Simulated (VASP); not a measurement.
The system is CuS.

```
Cu S
1.0
     3.43555    0.00000    0.00000
    -1.71777    2.97527    0.00000
     0.00000    0.00000    3.35293
Cu S
1 1
Direct
  0.00000 0.00000 0.00000
  0.66667 0.33333 0.50000
```

Measurements of this composition are mostly on another form, of space group No. 194.

Base run:

| Property | Result |
| --- | --- |
| Program | VASP 6.6.1 |
| Functional | PBEsol |
| Potentials or basis | VASP PAW PBE potentials, release 64 (Cu, S) |
| Cutoff | 520 eV |
| k mesh | 6 × 6 × 6 |
| Occupations | gaussian, width 0.05 eV |
| Spin | collinear spin, ferromagnetic start |
| Starting moments | [0.6, 0.0] μB |
| Fixed moment | 3 μB |
| Hubbard terms | Cu d U = 7 eV |

Its results: pressure 2.9 GPa; net moment 3.00 μB per cell; site moments Cu +0.93; S +1.03 μB.

Task: The run is repeated on the same cell with these changes: fixed moment from 3 μB to none; further incar settings from ALGO = Fast; EDIFF = 1e-07; NBANDS = 20 to ALGO = Normal; EDIFF = 1e-06. What comes out?

Result: Pressure -13.0 GPa; net moment 0.11 μB per cell; site moments Cu +0.03; S +0.05 μB.

Caveats: the PAW data sets were made with another functional, which shifts forces and pressure a little; the moment is held away from its start (some runs); the total moment is fixed, so each spin has its own Fermi level (some runs); a cell with one magnetic atom can't hold antiferromagnetic order, which such compounds often take (some runs).

Run times: of two timed runs behind this (PBEsol+U single point; inputs of 2 atoms), the shorter needed 29 s of wall time and the longer 89 s, on one MPI rank of Intel Xeon Platinum 8259CL (Skylake/Cascade Lake). Launch command: `mpirun -np 1 vasp_std > vasp.out`. The hosts were shared with other jobs, which can slow a run.
